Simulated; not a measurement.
Level of theory: DFT PBE, scalar-relativistic, plane waves, PAW, and for the lanthanide a 4f-in-core norm-conserving potential. All cells share a 690 eV cutoff and Γ-centred k meshes spaced at most about 0.3 Å⁻¹ (about 0.25 or finer for metals, 2π included). No spin polarisation.

Temperature and zero-point effects are left out.

Two relaxed structures of CaTb2F2:

1.

```
Ca Tb F
1.0
     3.62666    0.00000    0.00000
     0.00000    3.62666    0.00000
     0.00000    0.00000    9.01635
Ca Tb F
1 2 2
Cartesian
  0.0000 0.0000 0.0000
  1.8133 1.8133 2.8746
  1.8133 1.8133 6.1417
  0.0000 1.8133 4.5082
  1.8133 0.0000 4.5082
```

2.

```
Ca Tb F
1.0
     3.90676    0.00000    0.00000
    -1.95338    3.38335    0.00000
     0.00000    0.00000   20.58763
Ca Tb F
2 4 4
Direct
  0.00000 0.00000 0.50000
  0.00000 0.00000 0.00000
  0.66667 0.33333 0.33588
  0.33333 0.66667 0.83588
  0.66667 0.33333 0.16412
  0.33333 0.66667 0.66412
  0.33333 0.66667 0.33294
  0.66667 0.33333 0.83294
  0.33333 0.66667 0.16706
  0.66667 0.33333 0.66706
```

**Question.** Which form is favoured at zero pressure, and by what margin per atom?

**Answer.** Cell 1 is lower, by 52 meV/atom. Cell 1 has space group P4/mmm (No. 123), 23.7 Å³/atom and no gap on its mesh; cell 2 has space group P6_3/mmc (No. 194), 27.2 Å³/atom and no gap. Counting F atoms around Ca and Tb (those within 1.25 times the shortest such distance or 1.15 times the sum of covalent radii, 1.27 where that leaves under three; a plus sign parts nearer from farther groups; the shortest distance is added where it exceeds 1.18 times the sum of covalent radii), cell 1 has Ca 8+16 from 4.9 Å, Tb 4 and cell 2 has Ca 6 from 4.1 Å, Tb 3. The denser one is the lower, and pressure would at first widen the difference. In cell 1, Ca has 4 Ca at 3.63 Å and 8 Tb at 3.85 Å; Tb has 4 F at 2.44 Å, 1 Tb at 3.27 Å, 4 Tb at 3.63 Å and 4 Ca at 3.85 Å; F is surrounded by 4 Tb at 2.44 Å and 4 F at 2.56 Å. In cell 2, around Ca lie 6 Ca at 3.91 Å, 6 Tb at 4.06 Å and 6 F at 4.11 Å; Tb has 3 F at 2.26 Å, 1 Tb at 3.54 Å, 6 Tb at 3.91 Å and 3 Ca at 4.06 Å; F is surrounded by 3 Tb at 2.26 Å, 1 F at 3.42 Å, 6 F at 3.91 Å and 3 Ca at 4.11 Å. Both come from invented guesses. The lowest form computed isn't among them: it has space group I4_1/amd (No. 141), 26.0 Å³/atom and lies 55 meV/atom below the best shown.

Cells relaxed within their symmetry can be saddle points. Some structure types and database cells were kept out of the candidates from the start, so a known form may be missing.

The lanthanide is trivalent by construction, without f bands, f moments or other valences.
